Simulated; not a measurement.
Computed with DFT PBE, scalar-relativistic, plane waves, PAW. Settings: cutoff 420 eV, Γ-centred meshes spaced at most about 0.3 Å⁻¹, and about 0.25 Å⁻¹ or finer for metals (2π included), Gaussian smearing. No spin polarisation.

Each guess is relaxed in cell and atoms at zero pressure, on a coarse mesh first where it starts far from rest and then on a converged one. The steps can't lower the symmetry of the start, but it can rise. Energies are static (0 K, no zero-point motion).

Two unrelaxed guesses for Si3P2:

A.

Space group Pmmm (No. 47). a = 3.971 Å, b = 4.885 Å, c = 5.888 Å, α = 90.00°, β = 90.00°, γ = 90.00°
| atom | site | symmetry | x | y | z |
| --- | --- | --- | --- | --- | --- |
| Si | 1c | mmm | 0.0000 | 0.0000 | 0.5000 |
| Si | 1b | mmm | 0.5000 | 0.0000 | 0.0000 |
| Si | 1a | mmm | 0.0000 | 0.0000 | 0.0000 |
| P | 1h | mmm | 0.5000 | 0.5000 | 0.5000 |
| P | 1d | mmm | 0.5000 | 0.0000 | 0.5000 |

B.

Space group P6/mmm (No. 191). a = 5.452 Å, b = 5.452 Å, c = 3.761 Å, α = 90.00°, β = 90.00°, γ = 120.00°
```json
{"atom": "Si", "site": "3g", "symmetry": "mmm", "x": "0.5000", "y": "0.0000", "z": "0.5000"}
{"atom": "P", "site": "2d", "symmetry": "-6m2", "x": "0.3333", "y": "0.6667", "z": "0.5000"}
```

Task: Where do they end, and which end is lower?

Result: B ends lower, by 291 meV/atom. A: Pmmm at 22.8 Å³/atom → P4/mmm at 20.7 Å³/atom; B: P6/mmm at 19.4 Å³/atom → P6/mmm at 27.6 Å³/atom. Counting P atoms around Si (those within 1.25 times the shortest such distance or 1.15 times the sum of covalent radii; a plus sign parts nearer from farther groups; the shortest distance is added where it is long for a bond; a slash parts the counts of unlike sites), the end of A has Si 2/4+8 from 3.4 Å and the end of B has Si 2. The end of A holds Si–Si nets (shortest 2.40 Å) and P–P chains (shortest 2.25 Å); the end of B holds Si–Si chains (shortest 2.37 Å) and P–P chains (shortest 2.37 Å). End of A. Conventional cell: a = 4.804 Å, c = 4.491 Å. Around Si on a site of symmetry mmm lie 2 P at 2.40 Å and 2 Si at 2.40 Å; Si on a site of symmetry 4/mmm is surrounded by 4 Si at 2.40 Å; P on its first site is surrounded by 2 P at 2.25 Å; 1 more site not described. End of B. Conventional cell: a = 8.199 Å, c = 2.372 Å. Si is surrounded by 2 P at 2.37 Å and 2 Si at 2.37 Å; around P lie 3 Si at 2.37 Å and 2 P at 2.37 Å.

Ends held by symmetry can be saddle points. Neither end is the lowest form computed: that has space group P-4m2 (No. 115) and lies 172 meV/atom below the better end. Even the lowest of the cells shown lies +0.47 eV/atom against the elements. Some candidate types were left out of the draw beforehand, so a known form may be missing.
